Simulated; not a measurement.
Ba2N: from a trial structure to a relaxed crystal

Level of theory: DFT PBE, scalar-relativistic, plane waves, PAW. Cutoff 420 eV, Γ-centred k mesh, Gaussian smearing, no spin polarisation in the final step.

The start is a random cell of Ba2N with space group Pcc2 (No. 27), drawn with lower limits on the distances.

```xyz
6
Lattice="5.8578 0.0000 0.0000 0.0000 7.5913 0.0000 0.0000 0.0000 5.1035" Properties=species:S:1:pos:R:3 pbc="T T T"
Ba    0.9563    1.2393    3.1938
Ba    4.9015    6.3521    3.1938
Ba    0.9563    6.3521    0.6420
Ba    4.9015    1.2393    0.6420
N     0.0000    3.7957    4.6997
N     0.0000    3.7957    2.1479
```

Cell and atoms relax at zero pressure; the relaxation can't lower the symmetry of the start. After a coarse first stage the cell is made exact in the group found at 0.06 Å.

The zero of energy is the elements' standard structures at the same level (N₂ as a molecule); no fitted shifts are applied.

(1) Which crystal results?

(2) What are its volume, energy, density and gap?

Answers

(1) It ends in Pccm (No. 49). Conventional cell: a = 4.386 Å, b = 7.592 Å, c = 6.968 Å. Ba is coordinated by 2 N at 2.55 Å; N is coordinated by 4 Ba at 2.55 Å.

```cif
data_structure
_symmetry_space_group_name_H-M 'Pccm'
_symmetry_Int_Tables_number 49
_cell_length_a 4.3856
_cell_length_b 7.5917
_cell_length_c 6.9683
_cell_angle_alpha 90.000
_cell_angle_beta 90.000
_cell_angle_gamma 90.000
_cell_volume 232.01
loop_
_atom_site_label
_atom_site_type_symbol
_atom_site_symmetry_multiplicity
_atom_site_Wyckoff_symbol
_atom_site_fract_x
_atom_site_fract_y
_atom_site_fract_z
_atom_site_occupancy
Ba1 Ba 4 q 0.24729 0.30077 0.50000 1
N1 N 2 g 0.00000 0.50000 0.75000 1
```

(2) The volume per atom is 38.67 Å³. The density is 4.13 g/cm³. The energy over the elements is -0.38 eV/atom and the gap on the 10×6×6 mesh is 0 eV (a metal).

The final run used a 10×6×6 mesh on its 6-atom cell and 0.10 eV smearing. For metals, differences of a few meV/atom aren't resolved. A structure relaxed within its symmetry needn't be a true minimum. The steps took about 8 core-minutes in all.